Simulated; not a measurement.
## Which arrangement of a defect in cubic perovskite BaZrO3 is lowest?

Calculated with an electronic-structure code (density functional theory, PAW, plane waves); no spin–orbit coupling unless a column names it. Supercell Ba8TiZr7O24, charge 0, a = 8.362 Å, b = 8.362 Å, c = 8.362 Å, α = 90.00°, β = 90.00°, γ = 90.00°, the single k point (¼, ¼, ¼) without its symmetry partners. All starts hold the same atoms, so total energies compare directly. Each was relaxed with PBEsol in a fixed cell; other functionals are single points on PBEsol atoms.

Starts (places in fractions of the cell):
- start 1: Ti started on a Zr site at (0.250, 0.250, 0.250)
- start 2: Ti started on a Ba site and Ba started on a Zr site, 3.62 Å apart on the ideal sites at (0.500, 0.500, 0.500; 0.250, 0.250, 0.250)

Problem. Which start is likely to end lowest, and by about how much?

Solution. PBEsol: start 1, by 5.44 eV over the next; HSE06: start 1, by 6.02 eV over the next.

| start | PBEsol energy above the lowest (eV) | HSE06 energy above the lowest (eV) | moment (μB; PBEsol, HSE06) | nearest atoms at the end (Å) |
| --- | --- | --- | --- | --- |
| start 1 | 0.00 | 0.00 | 0 (no spin) | O 1.92, O 1.92, O 1.92, O 2.13 |
| start 2 | 5.44 | 6.02 | 0 (no spin) | O 1.85, O 1.86, O 1.86, O 1.96 |

The functionals agree on the lowest. By HSE06 the Boltzmann weight of the second against the lowest is about 4e-31 at 1000 K, before site counts and vibrations. In start 2 an atom moved over 1.2 Å, so the end is another structure than the start's name says.

Nearest atoms count from the first placed atom, else from the first vacant site. Each end is a point of small forces, not tested as a minimum, and a lower structure may exist that no start reached. The ideal cubic host may itself distort, and open points of one kind can be equal by symmetry.

Wall time of the runs with 40 atoms in the input: PBEsol relaxation (2 runs), 33 to 37 s each; HSE06 single point (2 runs), 58 to 68 s each. They ran on 8 threads of Intel Xeon 6975P-C or Intel Xeon Platinum 8488C. Launch command: `dft run in.yaml --threads 8 --pin off --max-ram 13300MiB --runs-dir r --events-out ev --progress --plain`. This isn't a like-for-like benchmark. The machines were shared, so the times are rough. The program was a development build.
